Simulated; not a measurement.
Which arrangement of a defect in zincblende CdTe is lowest?

Calculated with an electronic-structure code (density functional theory, PAW, plane waves); no spin–orbit coupling unless a column names it. Supercell Cd32Te33, charge 0, a = 12.979 Å, b = 12.979 Å, c = 12.979 Å, α = 90.00°, β = 90.00°, γ = 90.00°, the single k point (¼, ¼, ¼) without its symmetry partners. All starts hold the same atoms, so total energies compare directly. Each was relaxed with PBEsol in a fixed cell; other functionals are single points on PBEsol atoms.

Starts (places in fractions of the cell):
- start 1: Te started at a second open point at (0.500, 0.500, 0.750)
- start 2: Te started midway between two neighbours at (0.562, 0.562, 0.562)
- start 3: an added Te started as a split pair with a Te atom at (0.625, 0.625, 0.625)
- start 4: Te started in the widest void at (0.375, 0.375, 0.375)
- start 5: an added Te started as a split pair with a Cd atom at (0.500, 0.500, 0.500)

Which start is likely to end lowest, and by about how much?

PBEsol: start 1, start 4 (one structure), by 0.21 eV over the next; HSE06: start 1, start 4 (one structure), by 0.15 eV over the next.

```tsv
start	PBEsol energy above the lowest (eV)	HSE06 energy above the lowest (eV)	moment (μB; PBEsol, HSE06)	nearest atoms at the end (Å)
start 1	0.00	0.00	0 (no spin)	Cd 2.73, Te 2.86, Cd 2.99, Cd 3.01
start 2	0.21	0.15	0 (no spin)	Te 2.74, Cd 2.76, Cd 2.82, Cd 3.47
start 3	0.24	0.20	0 (no spin)	Cd 2.72, Te 2.81, Cd 3.12, Cd 3.13
start 4	0.00	0.00	0 (no spin)	Cd 2.73, Te 2.85, Cd 2.96, Cd 3.06
start 5	0.21	0.15	0 (no spin)	Te 2.74, Cd 2.75, Cd 2.82, Cd 3.49
```

The functionals agree on the lowest. By HSE06 the Boltzmann weight of the second against the lowest is about 0.2 at 1000 K, before site counts and vibrations. In start 1, start 2, start 4, start 5 an atom moved over 1.2 Å, so the end is another structure than the start's name says.

Nearest atoms count from the first placed atom, else from the first vacant site. Each end is a point of small forces, not tested as a minimum, and a lower structure may exist that no start reached.

Timing: 10 timed runs behind this (inputs of 65 atoms) needed 14 s to 2.2 min of wall time each (median 72 s), on one NVIDIA GB300 or H100 GPU, with 8 to 11 threads of AMD EPYC 7R13 or Arm Neoverse V2. For example: PBEsol relaxation (4 runs), 14 to 64 s each; HSE06 single point (5 runs), 81 s to 2.2 min each. Launch command of the longest: `dft run in.yaml --threads 8 --pin off --max-ram 118750MiB --runs-dir r --events-out ev --progress --plain --backend cuda --devices 0,`. This isn't a like-for-like benchmark. The hosts were shared with other jobs. The program was a development build.
